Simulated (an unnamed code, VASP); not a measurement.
# One calculation of Si3C, two programs

The input INCAR:

```
PREC     = Accurate       # precision mode
ENCUT    = 520            # plane-wave cutoff, eV
EDIFF    = 1E-6           # SCF threshold, eV
ISMEAR   = -1             # smearing method
SIGMA    = 0.02           # smearing width, eV
LREAL    = F              # projectors in reciprocal space
LASPH    = T              # aspherical terms in the spheres
NELM     = 60             # most SCF steps
ALGO     = Normal         # electronic algorithm
ISIF     = 2              # what is computed and relaxed
LWAVE    = F              # write WAVECAR
LCHARG   = F              # write CHGCAR
GGA      = PE             # functional
IVDW     = 13             # dispersion correction
NBANDS   = 16             # bands
```

The input KPOINTS:

```
regular mesh
0
Gamma
  6 6 6
```

File POSCAR:

```
Si3C
1.0
    1.6986113246      0.9806937055      5.8709154094
   -1.6986113246      0.9806937055      5.8709154094
    0.0000000000     -1.9613874110      5.8709154094
C Si
1 3
Direct
    0.9989692349     -0.0010307651     -0.0010307651
    0.4966196746      0.4966196746      0.4966196746
    0.3638779033      0.3638779033      0.3638779033
    0.8905331871      0.8905331871      0.8905331871
```

Input for the unnamed code:

```yaml
crystal:
  lattice:
    - [1.6986113246, 0.9806937055, 5.8709154094]
    - [-1.6986113246, 0.9806937055, 5.8709154094]
    - [0.0, -1.961387411, 5.8709154094]
  atoms:
    - { symbol: C, position: [0.9989692349, -0.0010307651, -0.0010307651] }
    - { symbol: Si, position: [0.4966196746, 0.4966196746, 0.4966196746] }
    - { symbol: Si, position: [0.3638779033, 0.3638779033, 0.3638779033] }
    - { symbol: Si, position: [0.8905331871, 0.8905331871, 0.8905331871] }
kpoints:
  mp_grid: { grid: [6, 6, 6] }
hamiltonian:
  xc: pbe
  dispersion: d4
scf:
  occupations: { method: fermi_dirac, width: 0.02 }
  n_extra_bands: 5
output:
  forces: true
  stress: true
  eigenvalues: true
```

Alike in both runs: task single point; functional PBE; dispersion D4; k mesh 6 × 6 × 6; occupations fermi-dirac, width 0.02 eV; no spin polarisation.

```csv
,VASP,unnamed code
version,VASP 6.6.1,unnamed code
potentials or method,"VASP PAW PBE potentials, release 64 (C, Si)",plane waves
plane-wave cutoff (eV),520,420
valence electrons in the cell,16,16
```

```tsv
	VASP	unnamed code	unnamed code less VASP
pressure (GPa)	-1.0	-1.0	+0.06
largest component of the traceless stress (GPa)	0.34	0.28	-0.064
rms of the force components (eV/Å)	0.027	0.032	+0.0050
dispersion energy (meV/atom)	-338.9	-339.0	-0.11
```

Atom by atom the forces differ by 0.006 eV/Å (rms over components).

Caveats: the k mesh is coarse (spacing up to 0.36 Å⁻¹), so the values aren't converged; pairwise dispersion overbinds metals, which lowers pressure and volume.

Time and hardware:

|  | unnamed code | VASP |
| --- | --- | --- |
| wall time | 1.3 s | not given |
| run on | 4 threads | 1 core |
| processor | Arm Neoverse N1 | Intel Xeon 6975P-C (Granite Rapids) |
| launch command | `dft run input.yaml --threads 4 --pin off --max-ram 3686MiB --backend cpu --events-out ev --progress --plain --runs-dir out` | `mpirun -np 1 vasp_std > vasp.out` |

Each run was timed once on a shared host, so it is rough. A time includes anything else that the run computed. The unnamed code was a development build. These times show the scale of the cost.
